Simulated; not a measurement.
5 guesses for Mg₃S₂O and where they end

All numbers below come from DFT PBE, scalar-relativistic, plane waves, PAW. Settings: cutoff 420 eV, Γ-centred meshes spaced at most about 0.3 Å⁻¹, and about 0.25 Å⁻¹ or finer for metals (2π included), Gaussian smearing. Collinear spin in cells that started with moments and kept them past the coarse steps, no spin elsewhere.

Each guess was relaxed in cell and atoms at zero pressure, within the symmetry of its start. These are static total energies at zero pressure. Coordination counts O or S atoms around Mg (for each partner element, those within 1.25 times its shortest distance or 1.15 times the sum of covalent radii, where it is the nearest in units of that sum or under 1.3; a plus sign parts groups by distance over the sum of covalent radii; a slash parts the counts of unlike sites).

```csv
guess,made from,start group,V start (Å³/atom),end group,V end (Å³/atom),coordination at the end,gap on mesh (eV),largest moment (μB),E over the lowest end (meV/atom)
1,Li2PrO3 type,Cmmm,16.8,Cmmm,16.5,Mg 5/4+2,1.87,-,0
2,random cell,P6/mmm,22.0,P6/mmm,72.3,Mg 2,1.54,-,1147
3,Ti2CuSb3 type,P-4m2,16.3,?,?,?,?,?,?
4,CeB2Ru3 type,P6/mmm,16.4,P6/mmm,19.8,Mg 4,0,0.5,1074
5,MgSc3Ru2 type,P4/mmm,20.5,P4/mmm,15.0,Mg 4+4/8,0,-,617
```

Guess 3 as it starts:

```cif
data_structure
_symmetry_space_group_name_H-M 'P-4m2'
_symmetry_Int_Tables_number 115
_cell_length_a 3.5572
_cell_length_b 3.5572
_cell_length_c 7.7292
_cell_angle_alpha 90.000
_cell_angle_beta 90.000
_cell_angle_gamma 90.000
_cell_volume 97.80
loop_
_atom_site_label
_atom_site_type_symbol
_atom_site_symmetry_multiplicity
_atom_site_Wyckoff_symbol
_atom_site_fract_x
_atom_site_fract_y
_atom_site_fract_z
_atom_site_occupancy
Mg1 Mg 2 g 0.50000 0.00000 0.62505 1
Mg2 Mg 1 b 0.50000 0.50000 0.00000 1
S1 S 2 g 0.50000 0.00000 0.26261 1
O1 O 1 a 0.00000 0.00000 0.00000 1
```

Problem. Fill in the missing row: what does this guess relax into, and where does it rank?

Solution. It ends in space group P-4m2 (No. 115), with a = 3.367 Å, c = 10.084 Å, 19.1 Å³/atom and a gap of 1.34 eV, without spin. It lies 0.30 eV/atom over the lowest end, above guess 1 and below guess 5. Counting O or S atoms around Mg, this end has Mg 4/5 and the lowest (guess 1) has Mg 5/4+2.

```
Mg S O
1.0
     3.36670    0.00000    0.00000
     0.00000    3.36670    0.00000
     0.00000    0.00000   10.08449
Mg S O
3 2 1
Direct
  0.50000 0.00000 0.61139
  0.00000 0.50000 0.38861
  0.50000 0.50000 0.00000
  0.50000 0.00000 0.34967
  0.00000 0.50000 0.65033
  0.00000 0.00000 0.00000
```

The zero of energy is the elements' standard structures at the same level (O₂ as a molecule); no fitted shifts are applied.

Problem. Is the lowest end bound against the elements?

Solution. Yes: its formation energy is −1.601 eV/atom. It lies below the elements, which doesn't yet make it stable against other compounds or structures.

Weakly bound directions are ill-defined at this level, which has no dispersion term (P-4m2, P6/mmm at 72.3 Å³/atom), and this can change margins and order among such cells. Kohn–Sham gaps at this level usually fall short of measured ones. A magnetic state wasn't ruled out in cells without spin, among them P4/mmm. The reference form of S is held partly by dispersion forces, which this level lacks. The magnetic state reached may not be the lowest. Cells relaxed within their symmetry can be saddle points; a later kick test found a lower structure for Mg3S2O P-4m2. A lower structure may well exist outside this small set. Some types were kept out of the candidates beforehand, so the set may lack a known form.

Timing: 5 of the runs behind this (PBE cell relaxation; inputs of 6 atoms) took 42 s to 3.1 min of wall time each (median 98 s), on one thread of Intel Xeon at 2.5 GHz (Skylake/Cascade Lake). Launch command: `dft run input.yaml --threads 1 --pin off --max-ram 2560MiB --backend cpu --events-out ev --progress --plain --runs-dir out`. The hosts were shared with other jobs. The program was a development build.
